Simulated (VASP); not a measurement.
Set up this calculation in VASP 6.6.1, as the native input.

```
Task                   : single point
Functional             : PBE
Dispersion             : D3(BJ)
Potentials or basis    : VASP PAW PBE potentials, release 64 (Hf_pv, S)
Cutoff                 : 520 eV
k mesh                 : 9 × 9 × 1
Occupations            : gaussian, width 0.05 eV
Spin                   : no spin polarisation
Dipole correction      : yes
Further INCAR settings : ALGO = Fast; EDIFF = 1e-06; NBANDS = 18
```

The structure of HfS2 lies in POSCAR:

```
HfS2
1.0
    3.6183552003      0.0000000000      0.0000000000
   -1.8091776001      3.1335875233      0.0000000000
    0.0000000000      0.0000000000     23.3218282340
Hf S
1 2
Direct
    0.0000000000      0.0000000000      0.2553597856
    0.3333333333      0.6666666667      0.3177672883
    0.6666666667      0.3333333333      0.1929522829
```

The cell was built by a generator and needn't be a form met in nature.

The cell isn't the ideal one: the lower layer alone in the bilayer's cell.

These files were run (other wordings do the same):

INCAR

```
  PREC = Accurate
  ENCUT = 520
  EDIFF = 1E-6
  ISMEAR = 0
  SIGMA = 0.05
  LREAL = F
  LASPH = T
  NELM = 100
  ALGO = Fast
  ISIF = 2
  LWAVE = F
  LCHARG = F
  LDIPOL = T
  IDIPOL = 3
  DIPOL = 0.5 0.5 0.255
  GGA = PE
  IVDW = 12
  NBANDS = 18
```

KPOINTS

```
regular mesh
0
Gamma
  9 9 1
```

Potentials or basis: VASP PAW PBE potentials, release 64 (Hf_pv, S).

The run is started by

```sh
$ cat potpaw_PBE.64/Hf_pv/POTCAR potpaw_PBE.64/S/POTCAR > POTCAR
$ mpirun -np 1 vasp_std > vasp.out
```

It gave:

```yaml
Largest_force: 0.068 eV/Å
Band_gap_on_the_k_mesh: 1.25 eV, indirect (least direct gap 2.08 eV)
Dispersion_energy_per_atom: -0.229 eV
```

Caveat: spin-orbit coupling is left out, which moves the levels of the heavy elements.

Wall time 100 s on 1 thread of Intel(R) Xeon(R) Platinum 8259CL CPU @ 2.50GHz (Skylake/Cascade Lake) (shared host), peak memory 0.39 GiB.
